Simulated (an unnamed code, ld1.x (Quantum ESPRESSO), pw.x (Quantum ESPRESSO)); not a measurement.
## From atom to crystal: TM potential for Be

```
Element                 : Be (Z = 4)
Generator               : ld1.x (Quantum ESPRESSO) 7.5
Type                    : norm-conserving Troullier–Martins (Kleinman–Bylander form)
Functional              : PBE
Relativity              : scalar-relativistic
Frozen core             : [He]
Valence charge          : 2
Reference configuration : 2s1.5 2p0 (charge +0.5)
Partial waves           : 2s (bound): rc 1.80 bohr; 2p (bound, empty): rc 4.20 bohr; 3d channel at -0.1 Ry: rc 3.80 bohr
Local potential         : the d channel
Core correction         : a·sin(br)/r model core inside 1.70 bohr
```

Crystal test: bcc Be in pw.x 7.5, no spin, 18³ k-points, Fermi–Dirac smearing 0.01 Ry, cutoffs 50/200 Ry. The reference is all-electron LAPW (unnamed code) with the same functional, mesh and smearing; V0 and B0 come from Birch–Murnaghan fits to the pressures at five volumes. Errors are pseudo minus all-electron; Δ is the rms difference of the E(V) curves that follow from these fits, minima aligned, over ±6 % about the mean V0. Mesh and smearing are coarse, so the numbers serve the comparison and aren't converged zero-temperature values; the lattice is a test structure that the element need not adopt.

All-electron: a0 = 2.501 Å (V0 = 7.82 Å³/atom), B0 = 122.0 GPa.

Question: How far does the potential miss the all-electron equation of state?

Answer: mean pressure error (GPa): -54.13. The pressure does not cross zero within the volumes sampled, so no fit is given. The largest radius (4.20 bohr) exceeds half the bond length (2.05 bohr), so the spheres overlap, which is one possible source of error among others. This is a poor potential for the solid. The pseudo pressure rises with volume over the whole range, a mechanical instability.

| V (Å³/atom) | P all-electron (GPa) | P pseudo (GPa) |
| --- | --- | --- |
| 7.430 | 6.89 | -56.53 |
| 7.625 | 3.27 | -55.08 |
| 7.821 | 0.04 | -53.68 |
| 8.017 | -2.85 | -52.35 |
| 8.212 | -5.43 | -51.08 |

Question: At the middle volume, how do free energy and pressure move when the wave cutoff is lowered (ecutrho kept at four times it)?

Answer:

```
cutoff (Ry)  shift of F (meV/atom)  shift of P (GPa)
         22                   +5.9             +0.01
         30                   +2.7             -0.15
         40                   +0.2             -0.05
```

Input at the middle volume:

```
&control
  calculation='scf', prefix='x', pseudo_dir='./', outdir='./tmp', tstress=.true., disk_io='none'
/
&system
  ibrav=0, nat=1, ntyp=1, ecutwfc=50, ecutrho=200, nbnd=8,
  occupations='smearing', smearing='fd', degauss=0.01
/
&electrons
  conv_thr=1e-09, mixing_beta=0.4, electron_maxstep=70
/
ATOMIC_SPECIES
Be 1.0 Be.UPF
CELL_PARAMETERS angstrom
  -1.25045317 1.25045317 1.25045317
  1.25045317 -1.25045317 1.25045317
  1.25045317 1.25045317 -1.25045317
ATOMIC_POSITIONS crystal
Be 0.0000 0.0000 0.0000
K_POINTS automatic
18 18 18 0 0 0
```

```bash
pw.x < Be.scf.in > Be.scf.out
```

Lines of the output:

```
Message from routine setup:
     using ibrav=0 with symmetry is DISCOURAGED, use correct ibrav instead
     lattice parameter (alat)  =       4.0929  a.u.
     unit-cell volume          =      52.7787 (a.u.)^3
     number of electrons       =         2.00
     number of Kohn-Sham states=            8
     kinetic-energy cutoff     =      50.0000  Ry
     charge density cutoff     =     200.0000  Ry
     scf convergence threshold =      1.0E-09
     Exchange-correlation= PBE
     number of k points=   195  Fermi-Dirac smearing, width (Ry)=  0.0100
     iteration #  1     ecut=    50.00 Ry     beta= 0.40
     total energy              =      -2.33704852 Ry
     estimated scf accuracy    <       0.00465432 Ry
     iteration #  2     ecut=    50.00 Ry     beta= 0.40
     total energy              =      -2.33795729 Ry
     estimated scf accuracy    <       0.00167211 Ry
     iteration #  3     ecut=    50.00 Ry     beta= 0.40
     total energy              =      -2.33800401 Ry
     estimated scf accuracy    <       0.00000058 Ry
     iteration #  4     ecut=    50.00 Ry     beta= 0.40
     total energy              =      -2.33800428 Ry
     estimated scf accuracy    <       0.00000018 Ry
     iteration #  5     ecut=    50.00 Ry     beta= 0.40
     total energy              =      -2.33800430 Ry
     estimated scf accuracy    <       0.00000001 Ry
     iteration #  6     ecut=    50.00 Ry     beta= 0.40
     the Fermi energy is     8.3290 ev
!    total energy              =      -2.33800431 Ry
     estimated scf accuracy    <          1.0E-10 Ry
     smearing contrib. (-TS)   =      -0.00052746 Ry
     The total energy is F=E-TS. E is the sum of the following terms:
     one-electron contribution =       1.93781254 Ry
     hartree contribution      =       0.00808609 Ry
     xc contribution           =      -1.20321307 Ry
     ewald contribution        =      -3.08016240 Ry
     convergence has been achieved in   6 iterations
          total   stress  (Ry/bohr**3)                   (kbar)     P=     -536.83
     Message from routine punch:
     Nothing written, as per user request (disk_io='none')
```

The run at the middle volume (195 k-points, 6 iterations) took about 3.3 s on one core of a shared host (Neoverse-V1, 32 threads, 247 GiB, load 31).
